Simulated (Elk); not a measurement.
## Turning relativity up and down in Au (bcc type)

```yaml
crystal:
  lattice:
    - [-1.64943, 1.64943, 1.64943]
    - [1.64943, -1.64943, 1.64943]
    - [1.64943, 1.64943, -1.64943]
  atoms:
    - { symbol: Au, position: [0.00000, 0.00000, 0.00000] }
```

This is a prototype cell at a chosen volume, and whether it is the ground state is a separate question.

Level of theory: DFT with PBE, with spin–orbit coupling, in Elk 11.2.3 (with local patches); a Γ-centred 16×16×16 k mesh, Fermi–Dirac smearing of 0.082 eV, R·Kmax = 7.5, lmax = 8, sphere radii Au 2.56 bohr, no spin polarisation. all-electron APW+lo with Dirac cores.

Elk adds spin–orbit coupling in a second variation, which leaves splittings of heavy p states low (gaps of thallium halides came out 0.2 eV above those of Dirac's equation). Elk's basis wasn't converged run by run.

The speed of light is multiplied by the factor in the first column at a fixed cell: 100 is the non-relativistic limit, and factors under 1 make relativity stronger than in nature. Core levels are depths below the Fermi level (valence top where gapped); d and s states are counted within 12 eV under the Fermi level.

| c/c0 | N(EF), interpolated DOS (states/eV/atom) | Au 5s (eV) | Au 4p splitting (eV) | centre of filled d (eV) | filled s in the sphere (e) | sphere electrons − Z, Au |
| --- | --- | --- | --- | --- | --- | --- |
| 1 | ? | 105.6 | 97.17 | -4.01 | 0.53 | -1.443 |
| 3 | 0.27 | 83.8 | 8.52 | -5.06 | 0.38 | -1.399 |
| 100 | 0.27 | 81.7 | 0.01 | -5.22 | ? | -1.393 |

(1) Fill in "N(EF), interpolated DOS (states/eV/atom)" for the row "1".

(2) Give the missing entry: row "100", column "filled s in the sphere (e)".

Results:

(1) 0.32.

(2) 0.36.

Cost: 3 timed runs behind this took 1.8 to 2 min of wall time each, on one thread of Arm Neoverse V2. Launch command: `OMP_NUM_THREADS=1 elk`. The hosts were shared with other jobs.
